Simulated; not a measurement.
# What DFT gives for Sr2B4Ir5

```xyz
11
Lattice="-5.7168 -0.0224 0.0029 2.8554 0.0028 5.9857 2.8786 5.1844 -0.0086" Properties=species:S:1:pos:R:3 pbc="T T T"
Ir    1.4318    2.7175    2.8614
Ir   -1.2674    2.6551    3.3660
Ir    4.0923    2.6534    5.9563
Ir    1.6408    2.5395    5.9785
Ir   -2.9130    0.0081    0.1831
Sr    2.8880    5.1235    1.9643
Sr    0.2429    5.0061    4.2734
B    -0.2098    3.6337    1.2335
B    -2.9098    1.7430    1.4934
B    -0.3183    1.6520    4.5173
B     2.9008    3.5074    4.3848
```

Level: PBE, no spin polarisation; 420 eV; 4×3×4 (shifted by 0, 0, 0.5 steps) mesh; fermi-dirac occupations (width 0.1 eV); the program, fixed geometry.

(1) Where is the largest force?

(2) Give the Bader charges.

(3) Is there a gap?

(4) What does the stress say?

(5) What is the formation energy?

Origin: a cell with some sites substituted, so it need not be a known compound. Caveats: the k mesh is coarse if the cell is a metal; atoms or cell far from equilibrium.

Answers

(1) The largest is on Ir2: 7.73 eV/Å, components (-3.06, 1.03, -7.02). It makes 150° with the line to a nearest neighbour, B10 at 1.80 Å, pointing away from it.

(2) Bader charges in e: Sr +1.37, B -0.06 to +0.41, Ir -1.14 to -0.34. In the mean Sr gives up most and Ir takes most.

(3) It is a metal, with about 4.2 states/eV a cell as the mean within 0.25 eV of the Fermi level, mostly Ir d (59 %) and B p (25 %).

(4) The pressure is 0.5 GPa (compression positive), so with the atoms held at these fractions the cell is close to zero pressure; the forces are large, so a full relaxation may end otherwise. The principal stresses -4.5, 1.3, 4.7 GPa differ, so its shape would change too.

(5) -0.09 eV an atom against the elements' usual phases (free molecules for gases, crystals otherwise, with no correction for O₂ or N₂), so it is bound against them; other compounds may still compete. Relaxing would lower it.

Cost: the run behind this (11 atoms in its input) needed 84 s of wall time on 2 threads (processor not recorded). The program was a development build.
